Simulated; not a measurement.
Computed with DFT PBE, scalar-relativistic, plane waves, PAW. Settings: cutoff 420 eV, Γ-centred meshes spaced at most about 0.3 Å⁻¹, and about 0.25 Å⁻¹ or finer for metals (2π included), Gaussian smearing. No spin polarisation.

Temperature and zero-point effects are left out.

Two relaxed structures of Zn₃SnO:

A.

```xyz
5
Lattice="3.7738 0.0000 0.0000 0.0000 3.7738 0.0000 0.0000 0.0000 6.3800" Properties=species:S:1:pos:R:3 pbc="T T T"
Zn    1.8869    0.0000    2.6615
Zn    0.0000    1.8869    2.6615
Zn    1.8869    1.8869    0.7526
Sn    0.0000    0.0000    6.0060
O     0.0000    0.0000    3.7917
```

B.

```xyz
5
Lattice="3.8969 0.0000 0.0000 0.0000 3.8969 0.0000 0.0000 0.0000 6.0102" Properties=species:S:1:pos:R:3 pbc="T T T"
Zn    0.0000    1.9484    2.8652
Zn    1.9484    0.0000    2.8652
Zn    1.9484    1.9484    5.8641
Sn    0.0000    0.0000    0.7338
O     1.9484    1.9484    3.8403
```

Question: Which arrangement of the elements on these sites is preferred, and by what margin?

Answer: They are level within the accuracy (under 1 meV/atom apart). The two share one framework of sites and differ in which element sits where. A has space group P4mm (No. 99), 18.2 Å³/atom and no gap on its mesh; B has space group P4mm (No. 99), 18.3 Å³/atom and no gap. Counting Sn or Zn atoms around O (for each partner element, those within 1.25 times its shortest distance or 1.15 times the sum of covalent radii, where it is the nearest in units of that sum or under 1.3), A and B both have O 5. In A, Zn on a site of symmetry 2mm has 2 O at 2.20 Å and 6 Zn at 2.67–2.68 Å; around Sn lie 1 O at 2.21 Å and 4 Zn at 2.90 Å; O has 4 Zn at 2.20 Å and 1 Sn at 2.21 Å; 1 more site not described. In B, Zn on a site of symmetry 2mm is surrounded by 2 O at 2.18 Å, 4 Zn at 2.76 Å and 2 Sn at 2.89 Å; Sn has 8 Zn at 2.89 Å; O is surrounded by 1 Zn at 2.02 Å and 4 Zn at 2.18 Å; 1 more site not described. Both come from invented guesses. The lowest form computed isn't among them: it has space group Pm (No. 6), 17.5 Å³/atom and lies 112 meV/atom below the best shown.

For metals, differences of a few meV/atom aren't resolved. Cells relaxed within their symmetry can be saddle points.
